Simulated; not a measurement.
This input for LaSb (NiAs-type structure) was spoiled on purpose:

```yaml
crystal:
  lattice:
    - [4.57249174861, 0.0, 0.0]
    - [-2.286245874305, 3.959894012891, 0.0]
    - [0.0, 0.0, 8.0367069228]
  atoms:
    - { symbol: La, position: [0.0, 0.0, 0.0], spin: 2.0 }
    - { symbol: La, position: [0.0, 0.0, 0.5] }
    - { symbol: Sb, position: [0.3333333333333, 0.6666666666667, 0.25] }
    - { symbol: Sb, position: [0.6666666666667, 0.3333333333333, 0.75] }
basis:
  ecutwfc: 420
  ecutrho_ratio: 4
kpoints:
  mp_grid: { grid: [8, 8, 4] }
hamiltonian:
  xc: pbe
scf:
  occupations: { method: gaussian, width: 0.05 }
  max_iter: 100
output:
  forces: true
  stress: true
```

Launched as:
```sh
dft run input.yaml --threads 2 --pin off --max-ram 2662MiB --backend cpu --events-out ev --progress --plain --runs-dir out
```

What is wrong with it?

A moment without spin polarisation. Against the sound input: crystal.atoms[0].spin: 2.0 (the cap on iterations is only a precaution).

What the program printed:

```
Error: inconsistent input (magnetization.spin_polarized): false but per-atom `spin:`, `per_species`, `initial_magnetization`, `magnetic_field`, or `spin_locking` is set
```

The input was refused before any iteration. Run time: 0.02 s on 2 threads of Arm Neoverse V2, with other jobs on the host, peak memory 0.03 GiB. The run before the change (PBE, 420 eV, 8×8×4 mesh) gave:

| run | P (GPa) | gap on the mesh (eV) | cell moment (μB) | largest force component (eV/Å) |
| --- | --- | --- | --- | --- |
| sound | 0.0 | metal | – | 0.000 |

This is a trial structure; measured cells of the compound in the Crystallography Open Database are in space group Fm-3m (rock salt).
